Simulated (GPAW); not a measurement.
# HfGe (P1) in GPAW: convergence with k mesh

Aim: find how far k mesh must go before the results for HfGe settle, at LDA. This setting moves, with any that are tied to it; all else stays.

Program: GPAW 26.7.0. These are calculated values, not measurements. Logs are shortened: lines on timing, memory, paths and dates and some standing lists are left out, and cuts for length are marked. The log counts tension as positive stress, the text compression.

## Step 1: The cell of the first run

The typed cell holds 2 atoms: a = 3.220 Å, b = 3.220 Å, c = 4.108 Å, α = 90.00°, β = 90.00°, γ = 90.00°.

The cell was built by a generator and needn't be a form met in nature.

The cell isn't the ideal one: atoms moved at random, drawn with an rms of 0.1 Å.

## Step 2: With k mesh 2 × 2 × 2

Contents of run.py:

```python
from ase import Atoms
from ase.dft.bandgap import bandgap
from ase.io import write
from ase.units import GPa
from gpaw import GPAW, PW

atoms = Atoms(['Hf', 'Ge'],
              cell=[[3.219666, 0.0, 0.0],
                    [0.0, 3.219666, 0.0],
                    [0.0, 0.0, 4.1084277]],
              scaled_positions=[[0.504798, 0.518755, -0.015076],
                                [-0.002523, 0.00409, 0.009]],
              pbc=True)

calc = GPAW(mode=PW(600),
            xc='LDA',
            kpts={'size': (2, 2, 2), 'gamma': True},
            occupations={'name': 'fermi-dirac', 'width': 0.05},
            nbands=18,
            convergence={'density': 1e-05, 'energy': 1e-05},
            maxiter=100,
            txt='gpaw.txt')
atoms.calc = calc
energy = atoms.get_potential_energy()
forces = atoms.get_forces()
stress = atoms.get_stress()
calc.write('gs.gpw')
write('result.traj', atoms)
print(f'Energy: {energy:.6f} eV')
print('Forces (eV/A):')
print(forces.round(4))
print('Stress (GPa):', (stress / GPa).round(3))
print('Fermi level:', round(calc.get_fermi_level(), 4), 'eV')
print(f'Gap: {bandgap(calc)[0]:.4f} eV, direct: {bandgap(calc, direct=True)[0]:.4f} eV')
```

Potentials or basis: the program's PAW data sets (release 1.2.1) made for this functional, pw.

On the command line:

```console
OMP_NUM_THREADS=1 python run.py
```

It took 3.9 s on 1 thread of Arm Neoverse V2, shared host; peak memory 0.14 GiB.

Results:

```
Free energy            : -9.7097 eV
Pressure               : 51.4 GPa
Largest force          : 2.246 eV/Å
Band gap on the k mesh : none (metal or under the smearing width)
```

## Step 3: With k mesh 3 × 3 × 2

run.py, as its differences from that of step 2:

```diff
@@ -16,3 +16,3 @@
             xc='LDA',
-            kpts={'size': (2, 2, 2), 'gamma': True},
+            kpts={'size': (3, 3, 2), 'gamma': True},
             occupations={'name': 'fermi-dirac', 'width': 0.05},
```

Potentials or basis: the program's PAW data sets (release 1.2.1) made for this functional, pw.

On the command line:

```console
OMP_NUM_THREADS=1 python run.py
```

Run time: 4.3 s. Hardware: 1 thread of Arm Neoverse V2, shared host; peak memory 0.14 GiB.

What came out:

```
Free energy            : -10.0297 eV
Pressure               : 54.5 GPa
Largest force          : 2.539 eV/Å
Band gap on the k mesh : none (metal or under the smearing width)
```

## Step 4: With k mesh 4 × 4 × 3

run.py, as its differences from that of step 3:

```diff
@@ -16,3 +16,3 @@
             xc='LDA',
-            kpts={'size': (3, 3, 2), 'gamma': True},
+            kpts={'size': (4, 4, 3), 'gamma': True},
             occupations={'name': 'fermi-dirac', 'width': 0.05},
```

On the command line:

```console
OMP_NUM_THREADS=1 python run.py
```

It took 9 s on 1 thread of Arm Neoverse V2, shared host; peak memory 0.15 GiB.

What came out:

```
Free energy            : -9.9784 eV
Pressure               : 53.8 GPa
Largest force          : 2.404 eV/Å
Band gap on the k mesh : none (metal or under the smearing width)
```

## Step 5: With k mesh 4 × 4 × 4

run.py, as its differences from that of step 4:

```diff
@@ -16,3 +16,3 @@
             xc='LDA',
-            kpts={'size': (4, 4, 3), 'gamma': True},
+            kpts={'size': (4, 4, 4), 'gamma': True},
             occupations={'name': 'fermi-dirac', 'width': 0.05},
```

On the command line:

```console
OMP_NUM_THREADS=1 python run.py
```

Wall time 12 s (1 thread of Arm Neoverse V2, shared host); peak memory 0.16 GiB.

The run converged. Its results:

| Quantity | Value |
| --- | --- |
| Free energy | -9.9794 eV |
| Pressure | 54.0 GPa |
| Largest force | 2.418 eV/Å |
| Band gap on the k mesh | none (metal or under the smearing width) |

## Step 6: With k mesh 5 × 5 × 4

run.py, as its differences from that of step 5:

```diff
@@ -16,3 +16,3 @@
             xc='LDA',
-            kpts={'size': (4, 4, 4), 'gamma': True},
+            kpts={'size': (5, 5, 4), 'gamma': True},
             occupations={'name': 'fermi-dirac', 'width': 0.05},
```

Potentials or basis: the program's PAW data sets (release 1.2.1) made for this functional, pw.

On the command line:

```console
OMP_NUM_THREADS=1 python run.py
```

It took 16 s on 1 thread of Arm Neoverse V2, shared host; peak memory 0.17 GiB.

It converged, with:

| Property | Result |
| --- | --- |
| Free energy | -9.9996 eV |
| Pressure | 53.5 GPa |
| Largest force | 2.246 eV/Å |
| Band gap on the k mesh | none (metal or under the smearing width) |

## Step 7: With k mesh 6 × 6 × 5

run.py, as its differences from that of step 6:

```diff
@@ -16,3 +16,3 @@
             xc='LDA',
-            kpts={'size': (5, 5, 4), 'gamma': True},
+            kpts={'size': (6, 6, 5), 'gamma': True},
             occupations={'name': 'fermi-dirac', 'width': 0.05},
```

On the command line:

```console
OMP_NUM_THREADS=1 python run.py
```

Wall time 26 s (1 thread of Arm Neoverse V2, shared host); peak memory 0.2 GiB.

The run converged. Its results:

| Property | Result |
| --- | --- |
| Free energy | -10.0253 eV |
| Pressure | 53.8 GPa |
| Largest force | 2.297 eV/Å |
| Band gap on the k mesh | none (metal or under the smearing width) |

## Step 8: With k mesh 8 × 8 × 6

run.py, as its differences from that of step 7:

```diff
@@ -16,3 +16,3 @@
             xc='LDA',
-            kpts={'size': (6, 6, 5), 'gamma': True},
+            kpts={'size': (8, 8, 6), 'gamma': True},
             occupations={'name': 'fermi-dirac', 'width': 0.05},
```

On the command line:

```console
OMP_NUM_THREADS=1 python run.py
```

Wall time 62 s (1 thread of Arm Neoverse V2, shared host); peak memory 0.27 GiB.

Results (log left out):

```yaml
Free_energy: -9.9738 eV
Pressure: 54.0 GPa
Largest_force: 2.361 eV/Å
Band_gap_on_the_k_mesh: none (metal or under the smearing width)
```

## Step 9: With k mesh 9 × 9 × 7

run.py, as its differences from that of step 8:

```diff
@@ -16,3 +16,3 @@
             xc='LDA',
-            kpts={'size': (8, 8, 6), 'gamma': True},
+            kpts={'size': (9, 9, 7), 'gamma': True},
             occupations={'name': 'fermi-dirac', 'width': 0.05},
```

Potentials or basis: the program's PAW data sets (release 1.2.1) made for this functional, pw.

On the command line:

```console
OMP_NUM_THREADS=1 python run.py
```

gpaw.txt:

```text
__  _  _
 | _ |_)|_||  |
 |__||  | ||/\| - 26.7.0

Input parameters:
  mode=PW(ecut=600.0),
  convergence={'density': 1e-05, 'energy': 1e-05},
  kpts=MonkhorstPack(size=(9, 9, 7), gamma=True),
  maxiter=100,
  nbands=18,
  occupations=Occupations(name='fermi-dirac', width=0.05),
  xc=XC(name='LDA')

Diagonalizing LCAO Hamiltonian
Converting LCAO to pw mode
   .-------.
  /|  Hf   |
 * |       |
 | |       |
 | |       |
 | .-------.
 |/       /
 *-------Ge

Atoms  # Å, Bohr magnetons
|   | symbol |         x |        y |         z |    initial magnetic moments |
|---|--------|-----------|----------|-----------|-----------------------------|
| 0 |     Hf |  1.625281 | 1.670218 | -0.061939 | ( 0.0000,  0.0000,  0.0000) |
| 1 |     Ge | -0.008123 | 0.013168 |  0.036976 | ( 0.0000,  0.0000,  0.0000) |

Unit cell  # Å
| periodic |        x |        y |        z |  lengths |    angles |
|----------|----------|----------|----------|----------|-----------|
|      yes | 3.219666 | 0.000000 | 0.000000 | 3.219666 | 90.000000 |
|      yes | 0.000000 | 3.219666 | 0.000000 | 3.219666 | 90.000000 |
|      yes | 0.000000 | 0.000000 | 4.108428 | 4.108428 | 90.000000 |

Number of symmetries: 1
Symmetry operations  # r_c * U_cc + t_c -> r_c
|   | kind |            matrix            |
|---|------|------------------------------|
| 0 |  E   |  1, 0, 0,  0, 1, 0,  0, 0, 1 |

BZ-sampling:
  Number of BZ points: 567
  Number of IBZ points: 284

  Monkhorst-Pack size: [9, 9, 7]
  Monkhorst-Pack shift: [0, 0, 0]

K-points  # in reciprocal-cell coordinates
|     |                                coordinates |     weight |
|-----|--------------------------------------------|------------|
|   0 | (  0.00000000,   0.00000000,   0.00000000) | 0.00176367 |
|   1 | (  0.00000000,   0.00000000,   0.14285714) | 0.00352734 |
|   2 | (  0.00000000,   0.00000000,   0.28571429) | 0.00352734 |
|   3 | (  0.00000000,   0.00000000,   0.42857143) | 0.00352734 |
|   4 | (  0.00000000,   0.11111111,  -0.42857143) | 0.00352734 |
|   5 | (  0.00000000,   0.11111111,  -0.28571429) | 0.00352734 |
|   6 | (  0.00000000,   0.11111111,  -0.14285714) | 0.00352734 |
|   7 | (  0.00000000,   0.11111111,   0.00000000) | 0.00352734 |
|   8 | (  0.00000000,   0.11111111,   0.14285714) | 0.00352734 |
|   9 | (  0.00000000,   0.11111111,   0.28571429) | 0.00352734 |
| ... |                                            |            |
| 283 | (  0.44444444,   0.44444444,   0.42857143) | 0.00352734 |

Plane wave coefficients: 1445
Cutoff: 600.0 eV

Spin-components: 1 (collinear spins)
Bands:           18
Projectors:      11
Spin-degeneracy: 2
Datatype:        complex128

Parallelization:
  kpt:    1
  domain: 1
  band:   1

Density:
  Valence electrons: 16.0
  Components: 1
  Grid points: [20 20 24]
  Charge: 0.0  # |e|

Potential:
  Grid points: [20 20 24]

species:
  Hf:
    name:    Hafnium
    Z:       72.0
    valence: 12
    core:    60
    charge:  0.0  # [|e|]
    compensation charges:
      type: gauss
      rc: 0.41  # [Å]
      lmax: 2
    cutoffs:
      filter: 2.36  # [Å]
      core: 4.02  # [Å]
    projectors
    | kind |    occ | energy [eV] | rcut [Å] |
    |------|--------|-------------|----------|
    |   5s |  2.000 |     -66.988 |    1.397 |
    |   6s |  2.000 |      -5.250 |    1.397 |
    |   5p |  6.000 |     -35.740 |    1.307 |
    |   6p |  0.000 |      -1.470 |    1.307 |
    |   5d |  2.000 |      -2.880 |    1.334 |
    |    d |        |      24.331 |    1.334 |

    Using partial waves for Hf as LCAO basis

  Ge:
    name:    Germanium
    Z:       32.0
    valence: 4
    core:    28
    charge:  0.0  # [|e|]
    compensation charges:
      type: gauss
      rc: 0.32  # [Å]
      lmax: 2
    cutoffs:
      filter: 1.77  # [Å]
      core: 3.42  # [Å]
    projectors
    | kind |    occ | energy [eV] | rcut [Å] |
    |------|--------|-------------|----------|
    |   4s |  2.000 |     -11.940 |    1.005 |
    |   4p |  2.000 |      -4.047 |    1.005 |
    |    s |        |      15.272 |    1.005 |
    |    p |        |      23.164 |    1.005 |
    |    d |        |       0.000 |    1.005 |

    Using partial waves for Ge as LCAO basis

Reference energy: -466659.146203  # eV

eigensolver:
  PPCG
  Converge bands: occupied
  niter=2

density mixing:
  MSR1-Mixer
  Pratt-step length: 0.05
  Maximum mixing coefficient: 0.75
  Old densities: 10
  SVD Regularization: 0.005
  Good broyden scale: 1.0
  Trust region scale: 1.0
  Backstep threshold: 4.0
  History deletion threshold: 6.0
  Fourier metric: weight=20.0, sigma=0.015

occupation numbers:
  Fermi-Dirac:
    width: 0.0500  # eV

poisson solver:
  ecut: 4800.0  # eV

xc functional:
  name: None

convergence criteria:
- Maximum integral of absolute [dens]ity change: 1e-05 electrons / valence electron
- Maximum [total energy] change in last 3 cyles: 1e-05 eV / valence electron
- Maximum integral of absolute [eigenst]ate change: 4e-08 eV^2 / valence electron
maximum number of iterations: 100

SCF iterations
|iter     | |      energy | eigst |  dens |
|---------|-|-------------|-------|-------|
|iter:   1| |  -11.488099 | +0.02 |       |
|iter:   2| |  -11.233160 | -2.16 | -0.90 |
|iter:   3| |   -9.979540 | -0.92 | -0.94 |
|iter:   4| |   -9.968986 | -2.84 | -1.76 |
|iter:   5| |   -9.969681 | -3.13 | -2.02 |
|iter:   6| |   -9.968761 | -4.27 | -2.38 |
|iter:   7| |   -9.968697 | -5.23 | -2.90 |
|iter:   8| |   -9.968698c| -7.03 | -4.04 |
|iter:   9| |   -9.968696c| -7.76c| -4.43 |
|iter:  10| |   -9.968697c| -8.21c| -4.88 |
|iter:  11| |   -9.968697c| -9.13c| -5.75c|

Converged in 11 steps
Energy contributions relative to reference atoms: (reference = -466659.146203)

Energy contributions:
  Kinetic:         101.872680
  Coulomb:         -86.110930
  Zero:             -0.532331
  External:          0.000000
  Xc:              -25.191248
  Entropy:          -0.013737
  Spinorbit:         0.000000
  ----------------------------
  Free energy:      -9.975565
  Extrapolated:     -9.968697

dipole moment: (10.498735, -10.238506, 1.011344)  # |e|*Ang

Fermi level: 7.414
Eigenvalues  # (at kpt = [0.000, 0.000, 0.000])
| band index |      eig [eV] | occ [0-2] |
|------------|---------------|-----------|
|          0 |       -53.532 |     2.000 |
|          1 |       -22.830 |     2.000 |
|          2 |       -22.489 |     2.000 |
|          3 |       -22.481 |     2.000 |
|          4 |        -3.467 |     2.000 |
|          5 |         5.715 |     2.000 |
|          6 |         5.831 |     2.000 |
|          7 |         7.496 |     0.323 |
|          8 |        10.613 |     0.000 |
|          9 |        10.665 |     0.000 |
|         10 |        10.887 |     0.000 |
|         11 |        11.709 |     0.000 |
|         12 |        11.789 |     0.000 |
|         13 |        16.628 |     0.000 |
|         14 |        18.648 |     0.000 |
|        ... |               |           |
|         17 |        21.986 |     0.000 |

No gap
No difference between direct/indirect transitions

Forces  # eV/Ang
|        x |        y |        z |
|----------|----------|----------|
| -0.95764 | -1.89927 | -0.96550 |  # Hf   0
|  0.95765 |  1.89927 |  0.96549 |  # Ge   1

Stress tensor  # eV/Ang^3
|         x |         y |         z |
|-----------|-----------|-----------|
| -0.519438 | -0.004253 | -0.002295 |
| -0.004253 | -0.515034 | -0.004553 |
| -0.002295 | -0.004553 |  0.023064 |

# Writing to gs.gpw (mode='')
```

Wall time 84 s (1 thread of Arm Neoverse V2, shared host); peak memory 0.34 GiB.

What came out:

```yaml
Free_energy: -9.9756 eV
Pressure: 54.0 GPa
Largest_force: 2.336 eV/Å
Band_gap_on_the_k_mesh: none (metal or under the smearing width)
```

## Step 10: Summary

```csv
k mesh,"energy less the tightest run, at zero smearing (meV/atom)",pressure (GPa),largest force (eV/Å),SCF cycles,CPU time (s),peak memory (GiB)
2 × 2 × 2,136.76,51.37,2.246,12,3.9,0.14
3 × 3 × 2,-24.22,54.51,2.539,11,4.3,0.14
4 × 4 × 3,-1.14,53.82,2.404,11,9,0.15
4 × 4 × 4,-3.24,54.02,2.418,11,12,0.16
5 × 5 × 4,-11.73,53.54,2.246,11,16,0.17
6 × 6 × 5,-26.53,53.79,2.297,10,26,0.2
8 × 8 × 6,1.07,54.03,2.361,12,62,0.27
9 × 9 × 7,0.00,54.02,2.336,11,84,0.34
```

Against the tightest run, the pressure stays within 0.1 GPa from 8 × 8 × 6 on. Not settled before the last step: the energy (to 1 meV/atom), the largest force (to 0.005 eV/Å). Meshes of other sizes hit other points, so gaps and Fermi surfaces needn't settle smoothly. The tightest run that finished is the yardstick and may itself not be fully converged.
